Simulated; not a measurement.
## Polymorphs and borrowed structures of KGaCl4

KGaCl4 was placed in 7 structures, borrowed from other compounds or built from prototypes, and relaxed with PBEsol and then r2SCAN+rVV10, symmetry kept. Energies are static, from a final single point; gaps are the least over its mesh and special points. All cells are spin-unpolarised, without nuclear motion, and some may be hypothetical.

```
                start  ends in  volume (Å³/atom)  energy, r2SCAN+rVV10 (meV/atom)  gap, r2SCAN+rVV10 (eV)        shaken (PBEsol)
   VBO4 type (No. 82)      I-4             27.26                                0                    5.22           falls 21 meV
RbAlF4 type (No. 123)   P4/mmm             28.86                              242                    1.69          falls 223 meV
NaHoF4 type (No. 123)   P4/mmm             24.10                              585                   metal          falls 521 meV
   WOF4 type (No. 79)       I4             33.21                              383                    3.03          falls 319 meV
 AlSbO4 type (No. 65)     Cmmm             26.87                              167                    3.20          falls 154 meV
 CaPbI4 type (No. 10)     P2/m             26.53                              154                    3.43  distorts, same energy
  InPS4 type (No. 82)      I-4             27.25                                0                    5.22           falls 21 meV
```
Energies count from the lowest cell; the last column tells what a randomly displaced small cell does when relaxed without symmetry, which tests only the distortions that fit it.

Of the symmetric cells the lowest is the one started from VBO4 type (No. 82), which ends in I-4 (No. 82), 154 meV an atom below the next (CaPbI4 type (No. 10)). With PBEsol alone and the shaken cells counted, the lowest of the cells computed is the shaken one from InPS4 type (No. 82) (I-42m), about 21 meV an atom below the lowest symmetric cell, that from VBO4 type (No. 82). Other structures, not tried here, could lie lower.

The start from InPS4 type (No. 82) relaxes into the same structure as VBO4 type (No. 82). The falls are PBEsol's, in meV an atom on the shaken cell's own mesh; a cell that falls isn't a minimum, and its place in the table may change once it distorts.

The cells in order of energy (the first three):
- VBO4 type (No. 82): I-4, 27.26 Å³ an atom. K has 12 Cl at 3.31–3.80 Å; Ga has 4 Cl at 2.18 Å; Cl has 1 Ga at 2.18 Å and 3 K at 3.31–3.80 Å.
- CaPbI4 type (No. 10): P2/m, 26.53 Å³ an atom. K has 6 Cl at 3.04–3.09 Å; Ga has 6 Cl at 2.29–2.46 Å; Cl has 1 Ga at 2.29 Å and 2 K at 3.09 Å; Cl has 2 Ga at 2.46 Å and 1 K at 3.04 Å.
- AlSbO4 type (No. 65): Cmmm, 26.87 Å³ an atom. K has 6 Cl at 3.00–3.08 Å; Ga has 6 Cl at 2.25–2.47 Å; Cl has 1 Ga at 2.25 Å and 2 K at 3.00 Å; Cl has 2 Ga at 2.47 Å and 1 K at 3.08 Å.

The lowest symmetric cell:
```xyz
6
Lattice="-3.8943 3.8943 2.6967 3.8943 -3.8943 2.6967 3.8943 3.8943 -2.6967" Properties=species:S:1:pos:R:3 pbc="T T T"
K     0.0000    0.0000    0.0000
Ga    3.8943    0.0000    1.3483
Cl    2.3706   -0.9528    2.5828
Cl    4.8471   -1.5237    0.1138
Cl    5.4180    0.9528    2.5828
Cl    2.9415    1.5237    0.1138
```

Wall times: r2SCAN+rVV10 single point (7 runs, 6 atoms), 14 to 28 s each on 2 threads; PBEsol relaxation (14 runs, 6 to 12 atoms), 12 s to 5.1 min each on 2 threads, plus one NVIDIA H100 GPU for 7 of the runs; r2SCAN+rVV10 relaxation (7 runs, 6 atoms), 57 s to 6.2 min each on 2 threads. They ran on 2 threads of AMD EPYC 7R13 (Zen 3), plus one NVIDIA H100 GPU for 7 of the runs. Launch command of the longest: `dft run input.yaml --threads 2 --pin off --max-ram 29491MiB --backend cpu --events-out ev --progress --plain --runs-dir out`. Each time covers all that its run computed. The hosts were shared with other jobs. The program was a development build.
